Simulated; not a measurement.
**What strain does to BeSe (zincblende)**

BeSe (zincblende), relaxed with r2SCAN in a PAW code. Space group F-43m (No. 216), cubic; a = 5.162 Å in the conventional setting, 17.19 Å³ an atom. Be has 4 Se at 2.24 Å; Se has 4 Be at 2.24 Å.

The axes x, y and z are those of this cell:
```
Be Se
1.0
     0.00000    2.58104    2.58104
     2.58104    0.00000    2.58104
     2.58104    2.58104    0.00000
Be Se
1 1
Direct
  0.00000 0.00000 0.00000
  0.25000 0.25000 0.25000
```

Unstrained: PBE gives an indirect gap of 2.656 eV, from Γ to X; the least direct gap is 4.289 eV at Γ. With r2SCAN the valence top lies at Γ and the conduction bottom at X, 3.125 eV higher; the smallest vertical gap, at Γ, is 5.036 eV. HSE06 gives an indirect gap of 3.489 eV, from Γ to X; the least direct gap is 5.375 eV at Γ. Meshes: PBE 8×8×8, r2SCAN 8×8×8, HSE06 6×6×6. Strains are changes of length per length. After each strain the atoms were relaxed again with r2SCAN within the symmetry that the strain leaves, so tilts or polar shifts that break it weren't tested; points keep the names that they have in the unstrained zone. (Simulation; spin polarisation is off.)

Changes of the least gap in eV (an overlap counts as a negative gap):
```tsv
strain	volume change (%)	space group	PBE	r2SCAN	HSE06	energy rise, r2SCAN (meV/atom)
uniaxial +1.03 % along x	+1.0	I-4m2	-0.020	-0.022	-0.021	0.8
biaxial -3.34 % in x and y, z held	-6.6	I-4m2	-0.305	-0.309	-0.316	24.1
epitaxial +2.3 % in the xy plane, free normal strain -1.84 %	+2.7	I-4m2	-0.249	-0.262	-0.258	7.9
```

Uniaxial +1.03 % along x, other directions held. HSE06: the gap goes from 3.489 to 3.468 eV (-0.021 eV); with r2SCAN the top three valence levels at Γ, degenerate before, become 2+1 from the top over 58 meV. Stress change with r2SCAN, compression positive: xx -1.37, yy -0.52, zz -0.52 GPa.

Biaxial -3.34 % in x and y, z held. HSE06: the gap goes from 3.489 to 3.173 eV (-0.316 eV); with r2SCAN the top three valence levels at Γ, degenerate before, become 2+1 from the top over 214 meV. Stress change with r2SCAN, compression positive: xx +7.21, yy +7.21, zz +4.07 GPa.

Epitaxial +2.3 % in the xy plane, free normal strain -1.84 %. HSE06: the gap goes from 3.489 to 3.231 eV (-0.258 eV); with r2SCAN the top three valence levels at Γ, degenerate before, become 1+2 from the top over 207 meV. Stress change with r2SCAN, compression positive: xx -3.08, yy -3.08, zz +0.02 GPa.

Spin-orbit coupling is left out.

The meshes of the hybrids are coarse, so their gaps aren't converged to the digits shown.

The splittings at Γ are without spin-orbit coupling, which regroups them where it is of like size or larger.

Wall times with 2 atoms in the input: PBE single point (4 runs), 1.1 to 1.9 s each; r2SCAN single point (4 runs), 2.2 to 4.3 s each; HSE06 single point (4 runs), 21 to 67 s each. They ran on 2 to 4 threads of Arm Neoverse N1 (where recorded). Launch command of the longest: `dft run input.yaml --threads 2 --pin off --max-ram 2211MiB --backend cpu --events-out ev --progress --plain --runs-dir out`. Each time covers all that its run computed. Some hosts were shared, and the program was a development build.
